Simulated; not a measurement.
Start of a relaxation of Sc2InSb3:

```cif
data_structure
_symmetry_space_group_name_H-M 'P6/mmm'
_symmetry_Int_Tables_number 191
_cell_length_a 6.1861
_cell_length_b 6.1861
_cell_length_c 4.7620
_cell_angle_alpha 90.000
_cell_angle_beta 90.000
_cell_angle_gamma 120.000
_cell_volume 157.81
loop_
_atom_site_label
_atom_site_type_symbol
_atom_site_symmetry_multiplicity
_atom_site_Wyckoff_symbol
_atom_site_fract_x
_atom_site_fract_y
_atom_site_fract_z
_atom_site_occupancy
Sc1 Sc 2 c 0.33333 0.66667 0.00000 1
In1 In 1 a 0.00000 0.00000 0.00000 1
Sb1 Sb 3 g 0.00000 0.50000 0.50000 1
```

Theory: DFT PBE, scalar-relativistic, plane waves, PAW. Cutoff 420 eV, Gaussian smearing, Γ-centred meshes. Cell and atoms relax first on a coarse mesh, the cell is then made exact in the group found at 0.06 to 0.08 Å, and last on a converged mesh; the steps can't lower the symmetry of their start. No spin polarisation.

A guess keeps its type if space group and coordination stay and the shape of the cell changes little (axis ratios within about 15 %, angles within 6°); the volume may change.

Task: Will the relaxed cell still be of the starting type?

Result: It keeps its type. The symmetry stays P6/mmm (No. 191). The volume per atom grows by 5.8 %, from 26.3 to 27.8 Å³. The shortest distance goes from 2.98 Å (Sc–Sb) to 2.92 Å (Sc–Sb). The ratio c/a of the conventional cell changes by a factor of 0.87. Counting neighbours within 15 % of an atom's shortest distance, the start has In 18, Sb 8, Sc 6 and the end In 18, Sb 8, Sc 6.

The last run used a 6×6×8 mesh (in the run's order of axes) for its 6-atom cell and Gaussian smearing of 0.10 eV. Spin–orbit coupling, which can matter for Sb, is left out. A structure relaxed within its symmetry needn't be a true minimum. Another cell of the same search, in I4/mmm, lies 109 meV/atom lower, so this cell isn't the stable form at this level.

Wall times with 6 atoms in the input, where recorded: PBE single point, 21 s; PBE cell relaxation (3 runs), 33 s to 3.7 min each. They ran on one thread of Arm Neoverse V2. Launch command: `dft run input.yaml --threads 1 --pin off --max-ram 2560MiB --backend cpu --events-out ev --progress --plain --runs-dir out`. Each time covers all that its run computed. The hosts were shared, so the times are rough. The program was a development build.
